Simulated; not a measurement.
Level of theory: DFT PBE, scalar-relativistic, plane waves, PAW. Cutoff 420 eV, Γ-centred meshes of about 0.25 Å⁻¹ or finer for metals and 0.3 Å⁻¹ for insulators (2π included), Gaussian smearing. No spin polarisation.

Temperature and zero-point effects are left out.

Compare these two cells of Ta5Cu, each relaxed at this level.

A.

```
Ta Cu
1.0
     2.78277    0.00000    0.00000
     0.00000    2.78277    0.00000
     0.00000    0.00000   13.51875
Ta Cu
5 1
Direct
  0.50000 0.50000 0.32097
  0.50000 0.50000 0.67903
  0.00000 0.00000 0.14724
  0.00000 0.00000 0.85276
  0.00000 0.00000 0.50000
  0.50000 0.50000 0.00000
```

B.

```
Ta Cu
1.0
     3.32174    0.00000    0.00000
     0.00000    3.32174    0.00000
     0.00000    0.00000    9.38960
Ta Cu
5 1
Direct
  0.50000 0.50000 0.15530
  0.00000 0.00000 0.32463
  0.50000 0.50000 0.50000
  0.50000 0.50000 0.84470
  0.00000 0.00000 0.67537
  0.00000 0.00000 0.00000
```

Problem. Which is lower in energy, and by how much?

Solution. B is lower, by 66 meV/atom. A has Ta and Cu ordered on fcc sites, space group P4/mmm (No. 123), 17.4 Å³/atom and no gap on its mesh; B has Ta and Cu ordered on bcc sites, space group P4/mmm (No. 123), 17.3 Å³/atom and no gap. Counting all near atoms (those within 1.25 times the shortest distance at each site; a plus sign parts nearer from farther groups; a slash parts the counts of unlike sites), A has Ta 12/4+8, Cu 12 and B has Ta 14/8+6/9+5, Cu 8+6. Even the lower one lies +0.05 eV/atom against the reference forms of the elements (uncorrected), so neither is stable at this level. Both come from trial cells of a structure search, whose lowest cell (P4/nmm, 17.3 Å³/atom) lies 38 meV/atom below the lower of the two.

Spin–orbit coupling, which can matter for Ta, is left out. Cells relaxed within their symmetry can be saddle points. Some candidate types were left out of the draw beforehand, so a known form may be missing.

Timing: 3 of the runs behind this (PBE cell relaxation; inputs of 6 to 12 atoms) took 3.5 to 7.6 min of wall time each, on one thread of Intel Xeon at 2.5 GHz (Skylake/Cascade Lake). Launch command: `dft run input.yaml --threads 1 --pin off --max-ram 2560MiB --backend cpu --events-out ev --progress --plain --runs-dir out`. The hosts were shared, and the program was a development build.
